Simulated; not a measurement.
input.yaml

```yaml
crystal:
  lattice:
    - [2.8737038803, 0.0, 0.0]
    - [-1.4368519402, 2.4887005633, 0.0]
    - [0.0, 0.0, 9.5755715507]
  atoms:
    - { symbol: Si, position: [0.0, 0.0, 0.0] }
    - { symbol: Si, position: [0.0, 0.0, 0.5] }
    - { symbol: Si, position: [0.3333333333, 0.6666666667, 0.25] }
    - { symbol: Si, position: [0.6666666667, 0.3333333333, 0.75] }
hamiltonian:
  xc: blyp
  pseudopotentials:
    kind: paw
    paw:
      Si: "pseudopotentials/Si.paw"
basis:
  ecutwfc: 420
  fft_grid_basis: typed
kpoints:
  mp_grid: { grid: [14, 14, 4], shift: [0, 0, 0] }
magnetization:
  spin_polarized: false
scf:
  occupations: { method: fermi_dirac, width: 0.1 }
  lower_state_search: "off"
output:
  stress: true
  write_density: true
  write_potential: true
  elf: true
  volumetric_format: npy
```

Output

```
Engine: dft, aarch64-unknown-linux-gnu
Pseudopotentials: kind: paw
Pseudopotential: Si, paw, valence charge 4, recommended cutoff 420 eV (normal) 
Functional definition: BLYP
  parameter beta = 0.0042
  parameter a = 0.04918
  parameter b = 0.132
  parameter c = 0.2533
  parameter d = 0.349
  exchange = b88_x(beta = beta)
  correlation = lyp_c(a = a, b = b, c = c, d = d)
Crystal: 4 atoms, lattice volume = 68.482 Å³
Basis set: ecut = 420 eV, 1341 PW (Γ), exchange–correlation on 40×40×144 points (8 copies of the dense FFT grid, shifted against one another)
Bands: 12, of which v1, the nominal top of the filled ones, is band 8 counted from 1 (7 counted from 0)
Symmetry: 24 space group operations
Space group: P63/mmc (ITA 194), of the structure as read, at distance tolerance 4.1e-5 Å
k-points: 72 of 784
Non-local potential: Si, projectors of the file, l = 0: 2, l = 1: 2, l = 2: 2
PAW form: soft (Blöchl's): semilocal exchange-correlation on the pseudo side does not see the compensation charge
PAW frozen core: Si, regenerated for the run's functional, and the local potential with it (the file was generated under x = pbe(κ = 0.804, μ = 0.2195149727645171), c = pbe(β = 0.06672455060314922))
PAW one-centre angular grid: Si, 110 points (default); XC on 64 Gauss nodes
Initial density: superposition of atomic densities (neutral atoms: chi_scale 0, normalization atom), corrected by the library's trained network
Initial wavefunctions: pseudopotential atomic-orbital guess
Functional: x = b88, c = lyp
SCF iter   1: F=—  HF=-2554.082060 eV  |F-HF|=—  |Δ(HF+E_count)|=         —  Δρ=8.71e-3  dr2=5.94e-2  ethr=1.77e-3  ⟨swp⟩=6.0  Hψ=12823  notcnv=0  defer=2
automatic band count: the SCF goes on with 16 bands, as 12 were too few: the levels above may hold too much charge
SCF iter   2: F=—  HF=-2554.070096 eV  |F-HF|=—  |Δ(HF+E_count)|=   1.20e-2  Δρ=5.46e-3  dr2=2.39e-2  ethr=3.71e-4  ⟨swp⟩=1.0  Hψ=1728  notcnv=0  defer=2
SCF iter   3: F=—  HF=-2554.063090 eV  |F-HF|=—  |Δ(HF+E_count)|=   7.01e-3  Δρ=2.96e-4  dr2=5.31e-5  ethr=1.49e-4  ⟨swp⟩=2.0  Hψ=1644  notcnv=0  defer=2
SCF iter   4: F=—  HF=-2554.063116 eV  |F-HF|=—  |Δ(HF+E_count)|=   2.62e-5  Δρ=4.31e-5  dr2=2.96e-6  ethr=3.32e-7  ⟨swp⟩=2.0  Hψ=1644  notcnv=0  defer=2
SCF iter   5: F=—  HF=-2554.063116 eV  |F-HF|=—  |Δ(HF+E_count)|=   3.79e-7  Δρ=9.93e-6  dr2=1.80e-7  ethr=1.85e-8  ⟨swp⟩=2.6  Hψ=1518  notcnv=0  defer=2
SCF iter   6: F=-2554.063116 eV  HF=-2554.063116 eV  |F-HF|=1.40e-9  |Δ(HF+E_count)|=  9.14e-10  Δρ=1.68e-6  dr2=1.85e-9  ethr=6.25e-10  ⟨swp⟩=10.2  Hψ=7144  notcnv=0
SCF 1 converged in 6 iterations: F = -2554.063116 eV  dr2 = 1.85e-9
SCF converged after 6 iterations
Free energy (F): -2554.063116 eV
Harris-Foulkes:  -2554.063116 eV  (|F-HF|=1.40e-9)
Internal energy: -2553.992021 eV  (E = F + TS)
E sigma→0 (E₀):  -2554.027568 eV
Entropy (-TS):   -0.071095 eV (-17.774 meV/atom)
Fermi energy:    8.964430 eV
--- Per-component energies (eV) ---
  E_band       = 61.678028
  E_kinetic    = 153.993325
  E_local      = -21.460722  (includes V_loc(G=0)·N_el)
  E_nonlocal   = 107.513685
  E_hartree    = 3.887017
  E_xc         = -214.601880
  E_vxc        = -178.156104  (∫ρ·V_xc dr)
  E_paw        = -2067.040072  (= ΣΔE_a)
  E_vpaw       = -7.986180  (= ΣTr[D̂ρ^β])
  E_aug_tail   = 0.000027  (compensation charges beyond the density's cutoff)
  E_ewald      = -516.341192
  E_core_change = 0.057791  (= ΣΔE_core)
  E_smearing   = -0.071095  (= −TS)
  E_closure    = 0.000000  (closes the sum)
  Σ components = -2554.063116   (vs F -2554.063116, Δ=0.00e0)
--- Stress (GPa, compression-positive) ---
       -2.314124       0.000000       0.000000
        0.000000      -2.314124       0.000000
        0.000000       0.000000      -0.470045
  P = ⅓ Tr σ = -1.6994 GPa (-16.994 kbar)
--- Band table (eV; the first three rows and the last of 72) ---
  k-point 0: bands = ["-3.9247", "-2.3714", "-2.3711", "1.4917", "3.1746", "9.8187", "9.8213", "16.0627", "16.0627", "16.6611", "16.6611", "16.9902", "16.9902", "17.6743", "17.8938", "17.8938"]
  k-point 1: bands = ["-3.8269", "-3.0480", "-1.5095", "0.6779", "4.1651", "7.7537", "12.0062", "16.1178", "16.1178", "16.3913", "16.4970", "16.4970", "17.1693", "17.1693", "17.7526", "17.7526"]
  k-point 2: bands = ["-3.5342", "-3.5342", "-0.4763", "-0.4763", "5.8474", "5.8474", "14.2488", "14.2488", "16.2740", "16.2740", "16.2740", "16.2740", "17.4624", "17.4624", "17.4624", "17.4624"]
  k-point 71: bands = ["3.0966", "3.0966", "3.6946", "3.6946", "5.3626", "5.3626", "6.3867", "6.3867", "6.9696", "6.9696", "8.2372", "8.2372", "11.9606", "11.9606", "12.6878", "12.6878"]
```

The BLYP equation of state behind this (4 atoms in its input) took 3 s of wall time on 2 threads (processor not recorded). The program was a development build.
